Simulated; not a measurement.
PbTaN₃ in 6 trial structures

PbTaN₃ was placed in 6 structures, borrowed from other compounds or built from prototypes, and relaxed with PBEsol and then r2SCAN+rVV10 in a plane-wave code, symmetry kept. Energies are static, from a final single point; gaps are the least over its mesh and special points. All cells are spin-unpolarised, without nuclear motion, and some may be hypothetical.

| start | ends in | volume (Å³/atom) | energy, r2SCAN+rVV10 (meV/atom) | gap, r2SCAN+rVV10 (eV) | shaken (PBEsol) |
| --- | --- | --- | --- | --- | --- |
| NaNbO3 type (No. 148) | R-3 | 12.91 | 0 | 1.20 | not tested |
| SrTiO3 type (No. 140) | I4/mcm | 13.13 | 1105 | metal | not tested |
| CsInF3 type (No. 225) | Pm-3m | 13.68 | 2385 | metal | not tested |
| NaNbO3 type (No. 161) | R3c | 12.87 | 37 | 0.81 | not tested |
| NaFeF3 type (No. 63) | Cmcm | 11.71 | 186 | 0.07 | not tested |
| KNbO3 type (No. 160) | R3m | 17.60 | 943 | metal | falls 732 meV |

Energies count from the lowest cell; the last column tells what a randomly displaced small cell does when relaxed without symmetry, which tests only the distortions that fit it.

Of the symmetric cells the lowest is the one started from NaNbO3 type (No. 148), which ends in R-3 (No. 148), 37 meV an atom below the next (NaNbO3 type (No. 161)). Other structures, not tried here, could lie lower.

The cells shaken are PBEsol's, whose volumes can differ from those tabled by ten per cent. The falls are PBEsol's, in meV an atom on the shaken cell's own mesh; a cell that falls isn't a minimum, and its place in the table may change once it distorts.

The cells in order of energy (the first three):
- NaNbO3 type (No. 148): R-3, 12.91 Å³ an atom. Ta is surrounded by 6 N at 1.99–2.22 Å; Pb is surrounded by 6 N at 2.22–2.43 Å; N is surrounded by 2 Ta at 1.99–2.22 Å and 2 Pb at 2.22–2.43 Å.
- NaNbO3 type (No. 161): R3c, 12.87 Å³ an atom. Ta is surrounded by 6 N at 1.98–2.26 Å; Pb is surrounded by 6 N at 2.23–2.44 Å; N is surrounded by 2 Ta at 1.98–2.26 Å and 2 Pb at 2.23–2.44 Å.
- NaFeF3 type (No. 63): Cmcm, 11.71 Å³ an atom. Around Ta lie 8 N at 2.14–2.37 Å; around Pb lie 6 N at 2.12–2.43 Å and 2 Pb at 3.07 Å; around N lie 2 Pb at 2.12 Å and 2 Ta at 2.14 Å; around N lie 3 Ta at 2.21–2.37 Å and 2 Pb at 2.43 Å.

The lowest symmetric cell:
```xyz
10
Lattice="2.7383 1.5809 4.9685 -2.7383 1.5809 4.9685 0.0000 -3.1619 4.9685" Properties=species:S:1:pos:R:3 pbc="T T T"
Ta    0.0000    0.0000    9.6035
Ta    0.0000    0.0000    5.3019
Pb    0.0000    0.0000   12.8826
Pb    0.0000    0.0000    2.0227
N    -1.7967   -0.2348    6.1284
N     0.6950    1.6734    6.1284
N     1.1017   -1.4386    6.1284
N     1.7967    0.2348    8.7770
N    -0.6950   -1.6734    8.7770
N    -1.1017    1.4386    8.7770
```

Spin-orbit coupling is left out; in compounds of Pb, Bi, Tl or Hg it can lower a gap by up to about 1 eV, split its edges or invert the bands.

Wall-clock times with 5 to 10 atoms in the input: r2SCAN+rVV10 single point (6 runs), 10 to 34 s each; PBEsol relaxation (7 runs), 13 s to 5.9 min each; r2SCAN+rVV10 relaxation (6 runs), 27 s to 2.2 min each. They ran on 2 to 4 threads of Arm Neoverse N1 or Arm Neoverse V1. Launch command of the longest: `dft run input.yaml --threads 2 --pin off --max-ram 2211MiB --backend cpu --events-out ev --progress --plain --runs-dir out`. Each time covers all that its run computed. The hosts were shared, so the times are rough. The program was a development build.
